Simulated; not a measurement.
Space group I-43d (No. 220). a = 7.728 Å, b = 7.728 Å, c = 7.728 Å, α = 90.00°, β = 90.00°, γ = 90.00°
| atom | site | symmetry | x | y | z |
| --- | --- | --- | --- | --- | --- |
| Ti | 16c | .3. | 0.1772 | 0.6772 | 0.8228 |
| Ge | 12a | -4.. | 0.0000 | 0.2500 | 0.3750 |

Equation of state of this Ti₄Ge₃ structure (not necessarily the ground state), with shape and atoms relaxed at each volume where symmetry leaves them free. It has no gap at any of these volumes. Level of theory: DFT PBE, scalar-relativistic, plane waves, PAW.

Plane waves to 420 eV, a k mesh through Γ of 6×6×6 on the computed 14-atom cell and Gaussian smearing (0.10 eV); no spin polarisation.

```csv
V (Å³/atom),E − E(largest V) (meV/atom),P (GPa)
14.505,61.01,21.04
14.999,6.52,14.48
15.494,-29.22,8.88
15.988,-48.97,4.09
16.483,-55.03,0.00
16.977,-49.42,-3.50
17.472,-33.81,-6.48
18.131,0.00,-9.79
```

Problem. Fit a third-order Birch–Murnaghan equation, E = E0 + (9V0B0/16)·[(x − 1)³B0' + (x − 1)²(6 − 4x)] with x = (V0/V)^(2/3), to E(V).

Solution. V0 = 16.48 Å³/atom, B0 = 126 GPa, B0' = 4.2.

The cell was found from a proposed guess, not taken from experiment.

Time and hardware: of two of the runs behind this (PBE cell relaxation; inputs of 14 atoms), the shorter took 48 s of wall time and the longer 2.7 min, on one thread of Intel Xeon at 2.7 GHz. The hosts were shared with other jobs. The program was a development build.
